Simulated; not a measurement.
Molecular dynamics on a 1×1×1 supercell (4 atoms) of AgTlS2 (ordering on zincblende), relaxed with r2SCAN. Forces come from r2SCAN in a PAW code: a Langevin thermostat at fixed volume, 800 K, steps of 2 fs. Computed, non-magnetic; the trajectory is short and the cell small, so nothing here is a converged average. The structure comes from a prototype and may be hypothetical.

```yaml
crystal:
  lattice:
    - [2.098895134, 1.2117976706, 6.7806300136]
    - [-2.098895134, 1.2117976706, 6.7806300136]
    - [0.0, -2.4235953412, 6.7806300136]
  atoms:
    - { symbol: Ag, position: [1.0083351356, 0.0083351356, 0.0083351356] }
    - { symbol: Tl, position: [0.4923072125, 0.4923072125, 0.4923072125] }
    - { symbol: S, position: [0.3700971958, 0.3700971958, 0.3700971958] }
    - { symbol: S, position: [0.8792604561, 0.8792604561, 0.8792604561] }
kpoints:
  mp_grid: { grid: [4, 4, 4] }
hamiltonian:
  xc: r2scan
scf:
  occupations: { method: fermi_dirac, width: 0.069 }
md:
  ensemble: nvt_langevin
  temperature: 800
  timestep: 2.0
  n_steps: 30
  initial_velocities: maxwell_boltzmann
  seed: 3648
```

Run as `dft run input.yaml --threads 4 --pin off --max-ram 3686MiB --backend cpu --events-out ev --progress --plain --runs-dir out`.

```csv
step,t (fs),T (K),free energy F from step 0 (meV/atom),kinetic energy (meV/atom),largest force (eV/Å)
0,0,600,0.0,77.6,0.10
1,2,532,0.2,68.8,0.14
2,4,508,0.8,65.6,0.23
3,6,579,1.6,74.8,0.30
4,8,653,2.6,84.4,0.35
5,10,673,4.1,87.0,0.41
6,12,634,5.8,81.9,0.46
7,14,536,7.7,69.3,0.50
8,16,449,9.7,58.0,0.55
9,18,460,11.8,59.5,0.58
10,20,378,13.8,48.9,0.61
11,22,425,15.6,54.9,0.64
12,24,368,17.5,47.6,0.66
13,26,363,19.3,47.0,0.68
14,28,424,21.0,54.7,0.72
15,30,507,22.9,65.5,0.76
16,32,537,24.4,69.4,0.78
17,34,581,26.1,75.1,0.80
18,36,647,27.8,83.6,0.82
19,38,560,29.1,72.4,0.84
20,40,505,30.2,65.3,0.84
21,42,509,31.2,65.8,0.85
22,44,439,32.7,56.7,0.87
```

The temperature starts at 600 K, is lowest at step 13 (363 K, 26 fs) and ends at 439 K. The thermostat hasn't had time to restore it. The atoms start on their lattice sites with kinetic energy alone, so much of it first passes into potential energy. The first value is 3/4 of the setting, since velocities are drawn without the motion of the centre of mass and T is counted over all atoms. By the last step the atoms have moved 0.15 Å in the root mean square, the drift of the whole cell taken out, 0.19 Å at most. The job's limit cut the run after 22 of 30 steps.

Positions (Å) and forces (eV/Å) at step 22:
```
Ag   2.216   1.231   6.975    -0.013   0.016  -0.011
Tl  -0.124   0.008   9.958     0.011  -0.596   0.326
S    0.120   0.011   7.475    -0.003  -0.118   0.204
S   -0.032  -0.207  17.976     0.005   0.698  -0.519
```

Timing: the r2SCAN dynamics run behind this (4 atoms in its input) was stopped at its time limit after 7.6 min of wall time on 4 threads (processor not recorded). The program was a development build.
